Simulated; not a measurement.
Computed with an electronic-structure code, DFT PBE, scalar-relativistic, plane waves, PAW. All cells share a 420 eV cutoff and Γ-centred k meshes spaced at most about 0.3 Å⁻¹ (about 0.25 or finer for metals, 2π included). No spin polarisation.

Each guess is relaxed in cell and atoms at zero pressure, on a coarse mesh first where it starts far from rest and then on a converged one. The steps can't lower the symmetry of the start, but it can rise. Energies are static (0 K, no zero-point motion).

Two unrelaxed guesses for Sc3Ta:

A.

```
CELL_PARAMETERS angstrom
6.06679 0.00000 0.00000
-3.03339 5.25399 0.00000
0.00000 0.00000 4.57562
ATOMIC_POSITIONS crystal
Sc 0.33265 0.00000 0.50000
Sc 0.00000 0.33265 0.50000
Sc 0.66735 0.66735 0.50000
Sc 0.66735 0.00000 0.50000
Sc 0.00000 0.66735 0.50000
Sc 0.33265 0.33265 0.50000
Ta 0.00000 0.00000 0.70407
Ta 0.00000 0.00000 0.29593
```

B.

```
CELL_PARAMETERS angstrom
6.48978 0.00000 0.00000
-3.24489 5.62032 0.00000
0.00000 0.00000 5.27272
ATOMIC_POSITIONS crystal
Sc 0.32298 0.16149 0.75000
Sc 0.83851 0.16149 0.75000
Sc 0.83851 0.67702 0.75000
Sc 0.67702 0.83851 0.25000
Sc 0.16149 0.83851 0.25000
Sc 0.16149 0.32298 0.25000
Ta 0.66667 0.33333 0.25000
Ta 0.33333 0.66667 0.75000
```

Question: Where do they end, and which end is lower?

Answer: B ends lower, by 1.45 eV/atom. A: P6/mmm at 18.2 Å³/atom → P6/mmm at 42.2 Å³/atom; B: P6_3/mmc at 24.0 Å³/atom → P6_3/mmc (Ni3Sn (D0_19) type) at 22.1 Å³/atom. Counting all near atoms (those within 1.25 times the shortest distance at each site), the end of A has Sc 5, Ta 2 and the end of B has Sc 12, Ta 12. End of A. Conventional cell: a = 8.883 Å, c = 4.936 Å. Sc has 2 Sc at 2.79 Å, 2 Ta at 3.03 Å and 1 Sc at 3.30 Å; around Ta lie 1 Ta at 2.37 Å, 1 Ta at 2.57 Å and 6 Sc at 3.03 Å. End of B. Conventional cell: a = 6.381 Å, c = 5.019 Å. Sc is surrounded by 4 Ta at 3.07–3.19 Å and 8 Sc at 3.08–3.30 Å; around Ta lie 12 Sc at 3.07–3.19 Å.

Ends held by symmetry can be saddle points. Even the lowest of the cells shown lies +0.13 eV/atom against the elements. Spin–orbit coupling, which can matter for Ta, is left out. Some types were kept out of the candidates beforehand, so the set may lack a known form.
